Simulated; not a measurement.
System: Fe₃C, a cell derived from the structure in space group 62 by a strain and random displacements, 16 atoms in the cell.

Level of theory: development build, r²SCAN, plane waves, all-electron PAW datasets generated for the crystal, point nucleus.

Cutoff 460 eV; k-mesh 3×2×2 Γ-centred; Fermi–Dirac smearing of 0.15 eV; starting moments Fe1 4, Fe2 4, Fe3 4, Fe4 4, Fe5 4, Fe6 4, Fe7 4, Fe8 4, Fe9 4, Fe10 4, Fe11 4, Fe12 4 μB.

```xyz
16
Lattice="0.0047 -0.0158 4.5234 5.0877 -0.0700 0.0053 -0.0938 6.7844 -0.0237" Properties=species:S:1:pos:R:3 pbc="T T T"
Fe    1.9333    1.1010    3.3419
Fe    4.0358    4.5414    0.9935
Fe    4.5015    1.1314    2.4765
Fe    1.4513    4.5822    0.2433
Fe    2.5455    6.7332    0.9446
Fe    3.3110    5.7332    3.2856
Fe    0.0894    2.3961    0.3046
Fe    0.8627    3.3088    2.5639
Fe    0.7544    5.8292    2.4649
Fe    0.0336    6.7221    0.1855
Fe    3.3619    3.2867    3.4267
Fe    2.6010    2.3502    1.0277
C     1.0799    1.2254    1.4596
C     4.8004    4.4571    3.7923
C     3.7181    1.0799    4.3491
C     2.3245    4.5310    2.0363
```

Is the cell under compression or tension, and by how much?

The pressure is -2.44 GPa, so at these settings the cell is stretched and would shrink on average; the stress has mixed signs (xx, yy, zz: 0.70, -6.11, -1.92 GPa).

Which atom feels the largest force? Give all forces.

Fe11, 1.700 eV/Å.

```tsv
atom	Fx (eV/Å)	Fy (eV/Å)	Fz (eV/Å)	moment (μB)
Fe1	0.275	0.212	-0.831	2.48
Fe2	-0.372	0.065	1.397	2.21
Fe3	-0.650	0.054	0.728	2.33
Fe4	0.154	-0.286	0.277	2.33
Fe5	-0.293	-0.689	0.610	2.22
Fe6	0.030	0.532	-0.657	2.24
Fe7	-0.249	0.642	-0.446	2.07
Fe8	-0.295	0.008	0.129	2.27
Fe9	0.051	-0.246	0.216	2.49
Fe10	-0.114	-0.452	0.061	2.24
Fe11	-0.688	-0.807	-1.328	2.20
Fe12	0.495	0.898	0.438	2.22
C13	0.516	-0.607	0.568	-0.18
C14	1.318	0.416	-0.664	-0.18
C15	-0.426	0.294	-0.494	-0.18
C16	0.247	-0.034	-0.004	-0.19
```
Site moments are counted near each atom and needn't add up to the net moment.

What net moment does the cell keep?

26.89 μB per cell.

The stress includes the program's correction for the finite plane-wave basis.

The k-mesh is coarse, so these values belong to this mesh and can lie far from the converged ones. One magnetic order was tried; another may lie lower.
